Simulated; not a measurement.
**Structure optimisation: lutetium, bcc**

Method: DFT, PBE, plane waves (420 eV) with PAW, scalar-relativistic.

k-point mesh 11×11×11, Fermi-Dirac smearing 0.1 eV, no spin polarisation. Cell and atoms relax.

Starting structure:

```yaml
crystal:
  lattice:
    - [-1.9464185914, 1.9464185914, 1.9464185914]
    - [1.9464185914, -1.9464185914, 1.9464185914]
    - [1.9464185914, 1.9464185914, -1.9464185914]
  atoms:
    - { symbol: Lu, position: [0.0, 0.0, 0.0] }
hamiltonian:
  xc: pbe
  pseudopotentials:
    kind: paw
    paw:
      Lu: "pseudopotentials/Lu.paw"
basis:
  ecutwfc: 420
  fft_grid_basis: typed
kpoints:
  mp_grid: { grid: [11, 11, 11], shift: [0, 0, 0] }
magnetization:
  spin_polarized: false
scf:
  occupations: { method: fermi_dirac, width: 0.1 }
relax:
  max_steps: 60
  f_tol: 0.01
  cell: {}
```

Q: The pressure at the start is 0.3 GPa. By how much does the volume change?

A: From 29.50 to 29.69 Å³ per atom, 0.6 %. The final cell has a = 3.901 Å.

Q: How much energy does the relaxation gain?

A: 0.2 meV per atom.

Time and hardware: the PBE relaxation behind this took 8.7 s on one thread of Intel Xeon Platinum 8259CL (Skylake/Cascade Lake). Launch command: `dft run input.yaml --threads 1 --pin off --max-ram 3584MiB --backend cpu --events-out ev --progress --plain --runs-dir out`. The host was shared, and the program was a development build.
